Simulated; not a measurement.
## F started on a N site in wurtzite AlN, 96 atoms, charge +1

All numbers come from an electronic-structure code (PAW, plane waves, no spin–orbit coupling) at the single k point (¼, ¼, ¼) without its symmetry partners. The atoms were relaxed with PBEsol in a fixed cell; other functionals are single points on those atoms unless said otherwise. The valence top and gap of the host come from its small cell on a dense mesh, with the band extrema sought between the mesh points, lined up by the mean potential, PBEsol gap 4.09 eV, HSE06 gap 5.54 eV, r²SCAN gap 4.82 eV. The charge correction uses an assumed dielectric constant of 8.5.

Relaxed structure:

```
CELL_PARAMETERS angstrom
9.34145 0.00000 0.00000
0.00000 10.78657 0.00000
0.00000 0.00000 9.96706
ATOMIC_POSITIONS crystal
Al 0.16588 0.08367 0.24852
Al 0.16538 0.08464 0.74916
Al 0.00005 0.33352 0.24893
Al 0.99950 0.33357 0.74914
Al 0.49969 0.08339 0.24880
Al 0.49923 0.08427 0.74888
Al 0.33260 0.33253 0.24688
Al 0.33101 0.33333 0.74909
Al 0.16708 0.58352 0.24955
Al 0.16243 0.58326 0.75248
Al 0.99967 0.83389 0.24925
Al 0.99890 0.83410 0.74949
Al 0.83356 0.08350 0.24830
Al 0.83300 0.08375 0.74893
Al 0.66750 0.33177 0.24775
Al 0.66824 0.33281 0.74899
Al 0.50306 0.58135 0.21822
Al 0.49699 0.58513 0.74887
Al 0.33285 0.83407 0.24935
Al 0.33102 0.83746 0.75262
Al 0.83445 0.58363 0.24852
Al 0.83363 0.58283 0.74963
Al 0.66666 0.83452 0.24718
Al 0.66536 0.83576 0.74959
Al 0.99948 0.16795 0.49883
Al 0.99941 0.16723 0.99882
Al 0.33228 0.16556 0.49840
Al 0.33257 0.16637 0.99875
Al 0.16692 0.41797 0.49958
Al 0.16577 0.41656 0.99972
Al 0.99948 0.66770 0.49954
Al 0.99931 0.66745 0.00024
Al 0.66755 0.16414 0.49890
Al 0.66660 0.16623 0.99850
Al 0.50102 0.40293 0.50307
Al 0.49973 0.41357 0.99444
Al 0.32161 0.67510 0.51067
Al 0.33063 0.66841 0.99634
Al 0.16374 0.91951 0.49945
Al 0.16514 0.91790 0.00000
Al 0.83430 0.41642 0.49892
Al 0.83330 0.41678 0.99911
Al 0.67600 0.67318 0.50387
Al 0.66913 0.66870 0.99492
Al 0.49820 0.91677 0.49959
Al 0.49952 0.91794 0.99977
Al 0.83363 0.91796 0.49875
Al 0.83338 0.91753 0.99888
N 0.99965 0.16729 0.18967
N 0.99905 0.16756 0.68959
N 0.33293 0.16634 0.18971
N 0.33260 0.16757 0.68906
N 0.16683 0.41716 0.19063
N 0.16598 0.41781 0.69009
N 0.00069 0.66706 0.19103
N 0.99838 0.66737 0.69001
N 0.66655 0.16600 0.18941
N 0.66609 0.16683 0.68947
N 0.50005 0.41317 0.18533
N 0.49987 0.41784 0.68986
N 0.33423 0.66665 0.19007
N 0.32786 0.66983 0.69903
N 0.16616 0.91676 0.19060
N 0.16490 0.91823 0.69013
N 0.83293 0.41714 0.19037
N 0.83305 0.41717 0.68937
N 0.66943 0.66835 0.18622
N 0.66545 0.66700 0.69122
N 0.49956 0.91667 0.19054
N 0.49841 0.91728 0.69014
N 0.83333 0.91692 0.18976
N 0.83211 0.91700 0.68933
N 0.16543 0.08488 0.43934
N 0.16585 0.08393 0.93989
N 0.00080 0.33458 0.43977
N 0.99954 0.33384 0.93997
N 0.49956 0.08319 0.43988
N 0.49944 0.08395 0.93966
N 0.33358 0.33403 0.43850
N 0.33186 0.33309 0.93888
N 0.16653 0.58478 0.44081
N 0.16488 0.58315 0.94216
N 0.99904 0.83371 0.44028
N 0.99943 0.83355 0.94026
N 0.83392 0.08334 0.43924
N 0.83319 0.08362 0.93956
N 0.66816 0.33070 0.43970
N 0.66744 0.33292 0.93879
N 0.49967 0.58346 0.94246
N 0.33028 0.83593 0.44038
N 0.33244 0.83537 0.94226
N 0.83325 0.58408 0.44034
N 0.83382 0.58329 0.93958
N 0.66552 0.83377 0.43864
N 0.66606 0.83491 0.93941
F 0.54641 0.55551 0.40550
```

Chemical potentials μ are those of reference phases of the elements at zero temperature by the same functional (the usual solids, diamond for C, grey Sn, and the molecules H2, N2, O2, F2, Cl2, Br2 and S8).

```tsv
functional	E(defect) − E(host) − Σ nμ + q·E_VBM (eV)	monopole (eV)	alignment (eV)	formation energy at E_F = VBM (eV)	moment (μB)	wall time, shared host
PBEsol	-0.93	0.24	-0.05	-0.74	1.0	26 s on NVIDIA H100 (relaxation)
HSE06	-1.72	0.24	-0.05	-1.53	1.0	61 s on NVIDIA H100
r²SCAN	-1.08	0.24	-0.05	-0.89	1.0	11 s on NVIDIA H100
```

HSE06 one-electron levels near the gap (the ten most localised at most), from the host's valence top, not corrected for the charge's images:

```csv
level (eV),spin,filling,atoms sharing it,element of the atom with most weight
-0.26,up,1.00,55.9,spread
-0.25,down,1.00,56.4,spread
-0.17,up,1.00,48.2,spread
-0.17,down,1.00,49.1,spread
3.03,up,1.00,7.4,Al
4.95,down,0.00,11.0,Al
```

r²SCAN one-electron levels near the gap (the ten most localised at most), from the host's valence top, not corrected for the charge's images:

```csv
level (eV),spin,filling,atoms sharing it,element of the atom with most weight
-0.30,up,1.00,50.7,spread
-0.29,down,1.00,51.3,spread
-0.24,up,1.00,55.6,spread
-0.23,down,1.00,56.0,spread
-0.15,up,1.00,47.5,spread
-0.15,down,1.00,48.4,spread
2.75,up,1.00,7.5,Al
4.28,down,0.00,11.5,Al
```

All elements are taken at their own reference at once; growth conditions shift these energies, within the limits that competing phases set.

One k point and a cell of this size can leave errors of several tenths of an eV in such numbers.
